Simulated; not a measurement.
Level of theory: DFT PBE, scalar-relativistic, plane waves, PAW. All cells share a 420 eV cutoff and Γ-centred k meshes spaced at most about 0.3 Å⁻¹ (about 0.25 or finer for metals, 2π included). No spin polarisation.

Temperature and zero-point effects are left out.

Two relaxed structures of Sc2AlP3:

A. Space group P-6m2 (No. 187), hexagonal, a = 4.099 Å, c = 7.176 Å. Around Sc lie 6 P at 2.85 Å, 3 P at 3.10 Å, 3 Al at 3.10 Å and 1 Sc at 3.16 Å; Al has 3 P at 2.37 Å and 6 Sc at 3.10 Å; P on its first site has 3 P at 2.37 Å and 6 Sc at 2.85 Å; P on its second site has 3 Al at 2.37 Å and 6 Sc at 3.10 Å; P on its third site has 3 P at 2.37 Å and 6 Sc at 2.85 Å.

B. Space group R-3m (No. 166), trigonal, a = 5.697 Å, c = 11.101 Å. Sc has 3 P at 2.64 Å, 1 Sc at 3.28 Å, 6 P at 3.29 Å and 3 Al at 3.30 Å; Al is surrounded by 6 P at 2.48 Å; P has 2 Al at 2.48 Å, 2 Sc at 2.64 Å and 4 P at 2.85 Å.

Problem. Which form is favoured at zero pressure, and by what margin per atom?

Solution. A is lower, by 150 meV/atom. A has space group P-6m2 (No. 187), 17.4 Å³/atom and no gap on its mesh; B has space group R-3m (No. 166), 17.3 Å³/atom and no gap. Counting P atoms around Al and Sc (those within 1.25 times the shortest such distance or 1.15 times the sum of covalent radii; a plus sign parts nearer from farther groups), A has Sc 6+3, Al 3 and B has Sc 3+6, Al 6. A holds P–P nets (shortest 2.37 Å); in B the shortest P–P distance is 2.85 Å. Both come from invented guesses. The lowest form computed isn't among them: it has space group Cmmm (No. 65), 20.3 Å³/atom and lies 0.34 eV/atom below the best shown.

Cells relaxed within their symmetry can be saddle points. Some types were kept out of the candidates beforehand, so the set may lack a known form.
